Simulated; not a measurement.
Input of a run:

Contents of input.yaml:

```yaml
crystal:
  lattice:
    - [0.0, 3.34348178, 3.34348178]
    - [3.34348178, 0.0, 3.34348178]
    - [3.34348178, 3.34348178, 0.0]
  atoms:
    - { symbol: Mn, position: [0.0, 0.0, 0.0], spin: 4.0 }
    - { symbol: Br, position: [0.25, 0.25, 0.25] }
    - { symbol: Br, position: [0.75, 0.75, 0.75] }
hamiltonian:
  xc: pbesol
  pseudopotentials: { kind: paw }
  hubbard: { sites: [{ species: Mn, l: d, u_eff: 4.0 }] }
magnetization:
  spin_polarized: true
kpoints:
  mp_grid: { grid: [5, 5, 5] }
scf:
  occupations: { method: gaussian, width: 0.05 }
output:
  forces: true
  stress: true
  eigenvalues: true
```

Potentials or basis: built-in PAW.

The run is started by

```console
$ dft run input.yaml --threads 2 --pin off --max-ram 5632MiB --backend cpu --events-out ev --progress --plain --runs-dir out
```

What does it give for the absolute moment?

5.00 μB per cell.

Predict the net moment.

5.00 μB per cell.

Eigenvalues of the final occupation matrices:
```
  site  spin  trace               eigenvalues
site 1     1   4.99  1.00 1.00 1.00 1.00 1.00
site 1     2   0.22  0.01 0.01 0.07 0.07 0.07
```

Caveat: the magnetic or orbital state may not be the lowest; odd divisions of the mesh miss points on the zone boundary, where band edges often lie, so the gap on the mesh can be too wide. The state reached can hang on the start; a lower one may exist.

The PBEsol+U single point behind this (3 atoms in its input) took 3.1 s of wall time on 2 threads of Arm Neoverse V1, with a peak memory of 0.35 GiB. The host was shared with other jobs. The program was a development build.
